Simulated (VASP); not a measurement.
# BN: convergence, surface energy

BN, slab, 20 atoms in the cell. PBE; PAW potentials N, B (PBE set). VASP 6.6.1.

Wanted: surface energy, atoms not relaxed within 0.02 J/m²; face levels within 0.04 eV.

Crystal: BN, P6_3mc; Face: (1 0 0); Starting cell: bulk cell relaxed first with the same functional.

Face levels: vacuum level at each face, counted from the middle of the gap.

The series start from vacuum (Å): 12; k spacing (1/Å): 0.35; Cutoff ENCUT (eV): 525; SCF threshold EDIFF (eV): 1e-7; PREC: Accurate; LREAL: .FALSE.; atomic planes: 8. Each series keeps the choices made before it, and each single choice may use up half of a tolerance. Times cover all steps of a run.

## Vacuum (Å)

| Vacuum (Å) | Surface energy, atoms not relaxed (J/m²) | Face levels, largest deviation (eV) |
|---|---|---|
| 7 | 3.885 | 0.003 |
| 9 | 3.885 | 0.000 |
| 12 | 3.885 | 0.000 |
| 20 (reference) | 3.885 | 0.000 |

Chosen: 7, the loosest value from which every tighter one stays within half of the tolerance.

## k spacing (1/Å)

| k spacing (1/Å) | Surface energy, atoms not relaxed (J/m²) | Face levels, largest deviation (eV) |
|---|---|---|
| 0.6 | 3.883 | 0.096 |
| 0.45 | 3.885 | 0.002 |
| 0.35 | 3.885 | 0.026 |
| 0.2 (reference) | 3.885 | 0.000 |

Chosen: 0.2; the next looser run is off by more than half of the tolerance, so convergence isn't shown beyond this value.

## Cutoff ENCUT (eV)

| Cutoff ENCUT (eV) | Surface energy, atoms not relaxed (J/m²) | Face levels, largest deviation (eV) | Time (s) |
|---|---|---|---|
| 400 | 3.878 | 0.008 | 98 |
| 460 | 3.885 | 0.000 | 109 |
| 525 | 3.885 | 0.000 | 139 |
| 725 (reference) | 3.885 | 0.000 | 176 |

Chosen: 400.

## SCF threshold EDIFF (eV)

| SCF threshold EDIFF (eV) | Surface energy, atoms not relaxed (J/m²) | Face levels, largest deviation (eV) | Time (s) |
|---|---|---|---|
| 1e-5 | 3.878 | 0.000 | 68 |
| 1e-6 | 3.878 | 0.000 | 73 |
| 1e-7 | 3.878 | 0.000 | 98 |
| 1e-8 (reference) | 3.878 | 0.000 | 82 |

Chosen: 1e-5.

## PREC

| PREC | Surface energy, atoms not relaxed (J/m²) | Face levels, largest deviation (eV) | Time (s) |
|---|---|---|---|
| Accurate | 3.878 | 0.000 | 68 |
| Normal | 3.884 | 0.000 | 36 |

Chosen: Normal, the fastest of those that stay within half of the tolerance.

## LREAL

| LREAL | Surface energy, atoms not relaxed (J/m²) | Face levels, largest deviation (eV) | Time (s) |
|---|---|---|---|
| .FALSE. | 3.884 | 0.000 | 36 |
| Auto | 3.888 | 0.000 | 45 |

Chosen: .FALSE.; no other choice that stays within half of the tolerance saves 30 % of the time.

## Atomic planes

| Atomic planes | Surface energy, atoms not relaxed (J/m²) | Face levels, largest deviation (eV) | Time (s) |
|---|---|---|---|
| 4 | 3.799 | 0.183 | 18 |
| 8 | 3.884 | 0.043 | 36 |
| 10 | 3.892 | 0.014 | 54 |
| 12 (reference) | 3.894 | 0.000 | 72 |

Chosen: 10.

## All choices together

| Input | Surface energy, atoms not relaxed (J/m²) | Face levels, largest deviation (eV) |
|---|---|---|
| program defaults, 7 A of vacuum, k spacing 0.5 1/A (naive) | 3.886 | 0.148 |
| chosen settings | 3.892 | 0.027 |
| reference settings throughout | 3.887 | 0.000 |

The chosen settings stay within the tolerance of the reference run, but the reference itself isn't shown to be converged in: k spacing (1/Å).

Values of the reference run: Face levels: 4.968, 4.968 eV.

## The input

INCAR.step1:
```
PREC = Normal
ENCUT = 400
EDIFF = 1E-5
ISMEAR = 0
SIGMA = 0.05
LREAL = False
LASPH = True
ALGO = Normal
NELM = 120
LWAVE = False
LCHARG = False
GGA = PE
KPAR = 4
```

INCAR.step2, as INCAR.step1 but for:
```
+ LVHAR = True
+ LVACPOTAV = True
+ LDIPOL = True
+ IDIPOL = 3
+ DIPOL = 0.5 0.5 0.5
+ AMIN = 0.01
```

KPOINTS.step1:
```
Automatic mesh
0
Gamma
  13 8 24
  0 0 0
```

KPOINTS.step2:
```
Automatic mesh
0
Gamma
  13 8 1
  0 0 0
```

POSCAR.step1:
```
BN
1.0
    2.5543667977      0.0000000000      0.0000000000
    0.0000000000      4.2243874359      0.0000000000
    1.2771833989      0.0000000000      2.2121465374
N B
2 2
Direct
    0.3333333300      0.1252760000      0.3333333300
    0.6666666700      0.6252760000      0.6666666700
    0.3333333300      0.4999031245      0.3333333300
    0.6666666700      0.9999031245      0.6666666700
```

POSCAR.step2:
```
BN
1.0
    2.5543667977      0.0000000000      0.0000000000
    0.0000000000      4.2243874359      0.0000000000
    0.0000000000      0.0000000000     16.5859683433
N B
10 10
Direct
    0.4999999950      0.1252760000      0.2110217461
    0.0000000050      0.6252760000      0.2554799398
    0.9999999950      0.1252760000      0.3443963246
    0.5000000050      0.6252760000      0.3888545184
    0.4999999950      0.1252760000      0.4777709031
    0.0000000051      0.6252760000      0.5222290969
    0.9999999951      0.1252760000      0.6111454816
    0.5000000051      0.6252760000      0.6556036754
    0.4999999951      0.1252760000      0.7445200602
    0.0000000051      0.6252760000      0.7889782539
    0.4999999950      0.4999031245      0.2110217461
    0.0000000050      0.9999031245      0.2554799398
    0.9999999950      0.4999031245      0.3443963246
    0.5000000050      0.9999031245      0.3888545184
    0.4999999950      0.4999031245      0.4777709031
    0.0000000051      0.9999031245      0.5222290969
    0.9999999951      0.4999031245      0.6111454816
    0.5000000051      0.9999031245      0.6556036754
    0.4999999951      0.4999031245      0.7445200602
    0.0000000051      0.9999031245      0.7889782539
```

Commands (each step's output is kept before the next begins):
```
cat potpaw_PBE.64/N/POTCAR potpaw_PBE.64/B/POTCAR > POTCAR
cp INCAR.step1 INCAR
cp KPOINTS.step1 KPOINTS
cp POSCAR.step1 POSCAR
mpirun -np 4 vasp_std > vasp.out
rm WAVECAR CHG
cp INCAR.step2 INCAR
cp KPOINTS.step2 KPOINTS
cp POSCAR.step2 POSCAR
mpirun -np 4 vasp_std > vasp.out
```

Limits: The face is cut as in the bulk; no reconstruction is tried; the program found no field-free region, so the vacuum level is rough; the atoms keep their starting positions, so the number serves for convergence, not as the relaxed result; band edges are those on the mesh, and even and odd meshes hold different points.

The chosen input took VASP 6.6.1 54 s on 4 cores (Intel Xeon Platinum 8375C @ 2.90GHz (Ice Lake)), a shared host.
